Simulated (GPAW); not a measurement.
Write an ASE script for GPAW 26.7.0 that does the following.

```yaml
Task: relaxation of cell and atoms
Functional: PBE
Potentials_or_basis: GPAW PAW data sets (gpaw-data 1.2.1)
Cutoff: 600 eV
Basis: pw
k_mesh: 8 × 8 × 8
Occupations: fermi-dirac, width 0.05 eV
Spin: no spin polarisation
Target_pressure: 30 GPa
Maxiter: 150
Optimizer: BFGS
Fmax: 0.02 eV/Å
Max_steps: 60
Target_pressure: 30 GPa
Convergence: density=1e-05 forces=0.0001
```

The structure of InPd lies in InPd.xyz:

```xyz
2
Lattice="0.0000000000 2.7460700000 2.7460700000 2.7460700000 0.0000000000 2.7460700000 2.7460700000 2.7460700000 0.0000000000" Properties=species:S:1:pos:R:3 pbc="T T T"
In     0.0000000000      0.0000000000      0.0000000000
Pd     2.7460700000      2.7460700000      2.7460700000
```

The cell was built by a generator and needn't be a form met in nature.

These files were run (other wordings do the same):

run.py

```python
from ase.filters import FrechetCellFilter
from ase.io import read, write
from ase.optimize import BFGS
from ase.units import GPa
from gpaw import GPAW, PW

atoms = read('InPd.xyz')

calc = GPAW(mode=PW(600),
            xc='PBE',
            kpts={'size': (8, 8, 8), 'gamma': True},
            occupations={'name': 'fermi-dirac', 'width': 0.05},
            nbands=26,
            convergence={'density': 1e-05, 'forces': 0.0001},
            maxiter=150,
            txt='gpaw.txt')
atoms.calc = calc
opt = BFGS(FrechetCellFilter(atoms, scalar_pressure=30 * GPa), trajectory='relax.traj', logfile='-')
done = opt.run(fmax=0.02, steps=60)
calc.write('gs.gpw')
write('result.traj', atoms)
print('Converged:', done)
print('Cell:', atoms.cell.cellpar().round(4))
print('Volume:', round(atoms.get_volume(), 4))
print(atoms.get_scaled_positions().round(5))
```

Potentials or basis: GPAW PAW data sets (gpaw-data 1.2.1), pw.

The run is started by

```sh
$ OMP_NUM_THREADS=1 python run.py
```

Results of the run:

```
Relaxed volume                                         : 16.84 Å³/atom
Relaxed cell                                           : a = 3.625 Å, b = 3.625 Å, c = 3.625 Å, α = 60.00°, β = 60.00°, γ = 60.00°
Space group after relaxing (to 0.05 Å)                 : Fm-3m (No. 225)
Energy change on relaxing (the enthalpy is what falls) : +288.9 meV/atom
Ionic steps                                            : 5
Pressure after relaxing                                : 30.0 GPa
Band gap on the k mesh                                 : none (metal or under the smearing width)
```

Caveat: the real-space grid changes only in steps as the cell moves; the volume moved by over 15 % at a fixed basis, so the end points are rough.

Wall time 110 s on 1 thread of Arm Neoverse V1, on a shared host, peak memory 0.23 GiB.
